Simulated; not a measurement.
# NaLuS2: a short molecular-dynamics run

A trajectory of NaLuS2, a randomly packed cell with 4 atoms that was not relaxed first: 20 steps of 1.5 fs under a Langevin thermostat at 300 K.

All numbers below are computed with an electronic-structure code (DFT PBE, plane waves, PAW, scalar-relativistic, no spin polarisation).

### 1 The starting structure

The cell holds 4 atoms (LuNaS2): a = 5.066 Å, b = 5.193 Å, c = 3.998 Å, α = 110.58°, β = 86.05°, γ = 94.50°.

Coordinates:

```
CELL_PARAMETERS angstrom
5.02485 0.24471 -0.59694
-0.98122 4.00431 -3.15693
0.65817 1.27951 3.72987
ATOMIC_POSITIONS crystal
Lu 0.22728 0.22250 0.15194
Na 0.56889 0.66011 0.82124
S 0.97378 0.74286 0.29934
S 0.76243 0.14762 0.71979
```

### 2 The run

input.yaml reads:

```yaml
crystal:
  lattice:
    - [5.024849, 0.244709, -0.596936]
    - [-0.98122, 4.004309, -3.156925]
    - [0.658169, 1.279507, 3.729867]
  atoms:
    - { symbol: Lu, position: [0.22728, 0.222496, 0.15194] }
    - { symbol: Na, position: [0.568894, 0.66011, 0.821238] }
    - { symbol: S, position: [0.973781, 0.74286, 0.299335] }
    - { symbol: S, position: [0.762434, 0.14762, 0.719794] }
kpoints:
  mp_grid: { grid: [3, 3, 4] }
magnetization:
  spin_polarized: false
scf:
  occupations: { method: cold, width: 0.15 }
hamiltonian:
  pseudopotentials: { kind: paw }
  xc: pbe
basis:
  ecutwfc: 420
md:
  timestep: 1.5
  n_steps: 20
  ensemble: nvt_langevin
  temperature: 300.0
  initial_velocities: maxwell_boltzmann
  seed: 488811
```

Launch:

```
dft run input.yaml --threads 2 --pin off --max-ram 2560MiB --backend cpu --events-out ev --progress --plain --runs-dir out
```

Output (excerpt; [...] marks lines left out):

```text
Warning: md: disabling space-group detection — thermal motion breaks the input geometry's symmetry, so no spatial operation reduces the k-mesh or symmetrises the density; time reversal is kept, so that k and −k are solved as one point where they differ and the mesh holds both, and exact [...]
Warning: RAYON_NUM_THREADS=2 ignored (pool sized by the plan → 2); use --threads N
[...]
Pseudopotentials: kind: paw
Pseudopotential: Lu, paw, valence charge 25, recommended cutoff 420 eV (normal), Lu.paw
Pseudopotential: Na, paw, valence charge 9, recommended cutoff 420 eV (normal), Na.paw
Pseudopotential: S, paw, valence charge 6, recommended cutoff 420 eV (normal), S.paw
Functional definition: PBE
[...]
Crystal: 4 atoms, lattice volume = 98.056 Å³
Basis set: ecut = 420 eV, 1939 PW (Γ), exchange–correlation on 72×72×54 points (8 copies of the dense FFT grid, shifted against one another)
Bands: 28, of which v1, the nominal top of the filled ones, is band 23 counted from 1 (22 counted from 0)
Symmetry: 1 space group operations
k-points: 19 of 36 (time reversal used)
[...]
SCF iter   1: F=—  HF=-18025.249995 eV  |F-HF|=—  |Δ(HF+E_count)|=         —  Δρ=5.11e-3  dr2=4.44e-2  ethr=1.77e-3  ⟨swp⟩=6.4  Hψ=2327  notcnv=0
[...]
md step     0: t =     0.00 fs  T =   225.0 K  F+E_penalty+E_count = -18025.24166944 eV  E_kin = 0.116334 eV  (10 SCF iters)
[...]
md step     5: t =     7.50 fs  T =   630.0 K  F+E_penalty+E_count = -18025.47055670 eV  E_kin = 0.325713 eV  (4 SCF iters)
[...]
md step    10: t =    15.00 fs  T =  1612.4 K  F+E_penalty+E_count = -18025.96346184 eV  E_kin = 0.833652 eV  (9 SCF iters)
[...]
md step    15: t =    22.50 fs  T =  2683.2 K  F+E_penalty+E_count = -18026.62557344 eV  E_kin = 1.387331 eV  (13 SCF iters)
[...]
md step    19: t =    28.50 fs  T =  3546.4 K  F+E_penalty+E_count = -18027.16181584 eV  E_kin = 1.833631 eV  (12 SCF iters)
[...]
md step    20: t =    30.00 fs  T =  3539.2 K  F+E_penalty+E_count = -18027.27929058 eV  E_kin = 1.829917 eV  (14 SCF iters)
SCF converged after 14 iterations
Stability not checked: this state was not tested for a lower state beside it, because cold or Methfessel-Paxton smearing, or corrected tetrahedra, fill the levels in a way that the test cannot read (fill_not_monotonic; see scf.lower_state_search)
Free energy (F): -18027.279290 eV
F+E_penalty+E_count: -18027.279291 eV  (lagrangian_ev)
[...]
E sigma→0 (E₀):  -18027.279290 eV
Fermi energy:    6.851896 eV
Smearing:        width narrowed from 0.1500 eV (input) to 0.0752 eV after iteration 8, whose occupations did not sum to the number of electrons (Fermi level in a gap)
Step filling:    the computed levels leave a gap of 0.5557 eV = 7.4 smearing widths at the electron count; against every level under it full and every level over it empty, smearing changes F+E_penalty+E_count by +5.14e-10 meV and its σ→0 estimate by -1.33e-6 meV
[...]
--- Forces (eV/Å), atoms counted from 1 ---
  atom   1  Lu    -0.86040277    -0.63386125    -0.12703697
  atom   2  Na     0.57486044     0.20074245    -0.09393598
  atom   3  S      1.63294459     0.20771938    -0.37399118
  atom   4  S     -1.34739552     0.22539827     0.59495971
[...]
--- MD trajectory: 20 steps, t = 0.0 → 30.0 fs ---
  final state: T = 3539.2 K   F+E_penalty+E_count = -18027.27929058 eV   E_kin = 1.829917 eV
```

Run time: 2.3 min. Hardware: 2 threads of Arm Neoverse N1, shared host; peak memory 0.38 GiB.

### 3 Frames and traces

One step in 2; energies are changes from step 0; msd is the mean square displacement from the start, the centre of mass held:

```
time (fs)  T (K)  potential energy change (meV/atom)  msd S (Å²)  msd Na (Å²)  msd Lu (Å²)
      0.0    225                                 0.0       0.000        0.000        0.000
      3.0    318                               -15.4       0.000        0.000        0.000
      6.0    456                               -41.2       0.001        0.000        0.000
      9.0    800                               -76.6       0.004        0.001        0.000
     12.0   1156                              -123.9       0.010        0.001        0.000
     15.0   1612                              -180.4       0.021        0.002        0.000
     18.0   1973                              -245.4       0.037        0.004        0.000
     21.0   2359                              -311.8       0.060        0.006        0.000
     24.0   2957                              -380.5       0.092        0.008        0.000
     27.0   3487                              -448.2       0.135        0.012        0.001
     30.0   3539                              -509.4       0.190        0.016        0.001
```

time (fs), T (K) and a bar:
```
      0.0        225 
      1.5        242 
      3.0        318 #
      4.5        404 ##
      6.0        456 ##
      7.5        630 ####
      9.0        800 #####
     10.5       1054 #######
     12.0       1156 ########
     13.5       1423 ###########
     15.0       1612 #############
     16.5       1796 ##############
     18.0       1973 ################
     19.5       2187 ##################
     21.0       2359 ###################
     22.5       2683 ######################
     24.0       2957 #########################
     25.5       3236 ###########################
     27.0       3487 #############################
     28.5       3546 ##############################
     30.0       3539 ##############################
```

### 4 Frames from the trajectory

Positions (Å) and forces (eV/Å):

```xyz
4
Lattice="5.025 0.245 -0.597 -0.981 4.004 -3.157 0.658 1.280 3.730" Properties=species:S:1:pos:R:3:forces:R:3 pbc="T T T" time_fs=3.0 T=318 dE=-0.0616
Lu    1.025    1.138   -0.271   -1.704   -0.603    0.178
Na    2.752    3.842    0.644    0.553    0.280   -0.184
S     4.364    3.592   -1.820    2.762   -0.847   -0.721
S     4.143    1.709    1.768   -1.612    1.171    0.728
4
Lattice="5.025 0.245 -0.597 -0.981 4.004 -3.157 0.658 1.280 3.730" Properties=species:S:1:pos:R:3:forces:R:3 pbc="T T T" time_fs=7.5 T=630 dE=-0.2289
Lu    1.026    1.134   -0.267   -1.670   -0.617    0.136
Na    2.753    3.854    0.648    0.556    0.288   -0.198
S     4.382    3.580   -1.836    2.854   -0.759   -0.698
S     4.111    1.732    1.781   -1.740    1.087    0.760
4
Lattice="5.025 0.245 -0.597 -0.981 4.004 -3.157 0.658 1.280 3.730" Properties=species:S:1:pos:R:3:forces:R:3 pbc="T T T" time_fs=12.0 T=1156 dE=-0.4956
Lu    1.023    1.131   -0.262   -1.599   -0.640    0.067
Na    2.753    3.867    0.644    0.563    0.300   -0.196
S     4.418    3.560   -1.857    2.864   -0.640   -0.666
S     4.068    1.762    1.803   -1.828    0.980    0.794
4
Lattice="5.025 0.245 -0.597 -0.981 4.004 -3.157 0.658 1.280 3.730" Properties=species:S:1:pos:R:3:forces:R:3 pbc="T T T" time_fs=15.0 T=1612 dE=-0.7218
Lu    1.020    1.130   -0.260   -1.517   -0.650    0.016
Na    2.754    3.880    0.641    0.563    0.301   -0.190
S     4.451    3.546   -1.874    2.799   -0.523   -0.637
S     4.031    1.783    1.819   -1.846    0.873    0.811
4
Lattice="5.025 0.245 -0.597 -0.981 4.004 -3.157 0.658 1.280 3.730" Properties=species:S:1:pos:R:3:forces:R:3 pbc="T T T" time_fs=18.0 T=1973 dE=-0.9815
Lu    1.015    1.128   -0.259   -1.418   -0.672   -0.041
Na    2.752    3.894    0.637    0.569    0.304   -0.180
S     4.494    3.531   -1.893    2.720   -0.356   -0.584
S     3.992    1.805    1.836   -1.871    0.725    0.805
4
Lattice="5.025 0.245 -0.597 -0.981 4.004 -3.157 0.658 1.280 3.730" Properties=species:S:1:pos:R:3:forces:R:3 pbc="T T T" time_fs=22.5 T=2683 dE=-1.3839
Lu    1.009    1.126   -0.257   -1.217   -0.684   -0.113
Na    2.751    3.917    0.628    0.580    0.278   -0.147
S     4.572    3.507   -1.924    2.412   -0.122   -0.510
S     3.928    1.838    1.864   -1.776    0.528    0.769
4
Lattice="5.025 0.245 -0.597 -0.981 4.004 -3.157 0.658 1.280 3.730" Properties=species:S:1:pos:R:3:forces:R:3 pbc="T T T" time_fs=27.0 T=3487 dE=-1.7929
Lu    1.001    1.123   -0.255   -0.992   -0.663   -0.146
Na    2.759    3.940    0.616    0.579    0.234   -0.112
S     4.667    3.482   -1.958    1.967    0.094   -0.428
S     3.855    1.873    1.901   -1.554    0.334    0.685
4
Lattice="5.025 0.245 -0.597 -0.981 4.004 -3.157 0.658 1.280 3.730" Properties=species:S:1:pos:R:3:forces:R:3 pbc="T T T" time_fs=30.0 T=3539 dE=-2.0376
Lu    0.996    1.122   -0.254   -0.860   -0.634   -0.127
Na    2.770    3.954    0.608    0.575    0.201   -0.094
S     4.735    3.466   -1.983    1.633    0.208   -0.374
S     3.803    1.895    1.928   -1.347    0.225    0.595
```

### 5 Summary of results

| quantity | value |
| --- | --- |
| length | 20 steps of 1.5 fs |
| temperature, first and last step | 225 and 3539 K |
| temperature, second half | mean 2671 K, from 1612 to 3546 K |
| potential energy, second half | -346 meV/atom from the start |
| mean square displacement, second half | S 0.087, Na 0.008, Lu 0.000 Å² |

In words: Against a set 300 K the second half averages 2671 K, going from 1612 to 3539 K over that half; the potential energy of that half lies 346 meV/atom under the start, so the atoms have moved to lower-lying arrangements, and the energy set free heats the cell. Over the second half S atoms stand 0.3 Å (root mean square) from where they began, and the farthest move is 0.4 Å. Averages from a run of 30 fs with 4 atoms are rough.
